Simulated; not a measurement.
Computed with an electronic-structure code, DFT PBE, scalar-relativistic, plane waves, PAW. All cells share a 420 eV cutoff and Γ-centred k meshes spaced at most about 0.3 Å⁻¹ (about 0.25 or finer for metals, 2π included). No spin polarisation in the final relaxations.

All energies are static (0 K, no zero-point motion).

Two forms of La₃HfO were relaxed alike.

A. Space group P6/mmm (No. 191), hexagonal, a = 6.649 Å, c = 3.937 Å. La is surrounded by 4 La at 3.32 Å, 2 O at 3.32 Å, 4 Hf at 3.86 Å and 2 La at 3.94 Å; around Hf lie 2 O at 1.97 Å, 12 La at 3.86 Å and 2 Hf at 3.94 Å; O has 2 Hf at 1.97 Å and 6 La at 3.32 Å.

B. Space group Amm2 (No. 38), orthorhombic, a = 3.426 Å, b = 9.344 Å, c = 9.089 Å. La on a site of symmetry m is surrounded by 2 O at 2.50 Å, 3 La at 3.28–3.43 Å, 2 Hf at 3.39–3.45 Å and 4 La at 3.75–3.94 Å; La on a site of symmetry mm2 has 1 O at 2.36 Å, 2 Hf at 3.37 Å, 2 La at 3.43 Å and 8 La at 3.75–3.94 Å; around Hf lie 6 La at 3.37–3.45 Å and 2 Hf at 3.43 Å; O is surrounded by 1 La at 2.36 Å and 4 La at 2.50 Å.

**Question.** Which form is favoured at zero pressure, and by what margin per atom?

**Answer.** B is lower, by 93 meV/atom. A has space group P6/mmm (No. 191), 30.1 Å³/atom and no gap on its mesh; B has space group Amm2 (No. 38), 29.1 Å³/atom and no gap. Counting Hf or La atoms around O (for each partner element, those within 1.25 times its shortest distance or 1.15 times the sum of covalent radii, where it is the nearest in units of that sum or under 1.3; a plus sign parts groups by distance over the sum of covalent radii), A has O 2+6 and B has O 5. The denser one is the lower, and pressure would at first widen the difference. Both come from invented guesses. A third cell relaxed alike, in Pm-3m, lies 0.34 eV/atom below the lower of the two.

Spin–orbit coupling, which can matter for Hf, is left out. A magnetic state wasn't ruled out in cells without spin, among them P6/mmm, Amm2. Cells relaxed within their symmetry can be saddle points.

The preference for B probably comes from which metal binds the oxygen. In A, oxygen sits in linear Hf–O–Hf links with short 1.97 Å bonds, while its La neighbours at 3.32 Å are too distant for ordinary La–O bonding. In B it has La neighbours at 2.36 and 2.50 Å, normal La–O distances, and Hf is left among metal atoms. This fits the chemistry of the elements: La is the more electropositive metal, and its sesquioxide is more strongly bound per oxygen than hafnia. Oxygen can take up only a small part of the valence electrons, so the rest stay in metal states, largely La and Hf 5d, consistent with the missing gap in both forms.

The ordering holds only between these two forms, since the Pm-3m cell lies 0.34 eV/atom below B, far more than separates A from B. Nor does it show that the compound would form at all: La and Hf mix poorly, and separation into lanthanum oxide and the metals is an obvious competitor.

Timing: 3 of the runs behind this (PBE cell relaxation; inputs of 5 atoms) took 2 to 12 min of wall time each, on one thread of AMD EPYC (Zen 3). Launch command: `dft run input.yaml --threads 1 --pin off --max-ram 2560MiB --backend cpu --events-out ev --progress --plain --runs-dir out`. The hosts were shared, so the times are rough. The program was a development build.
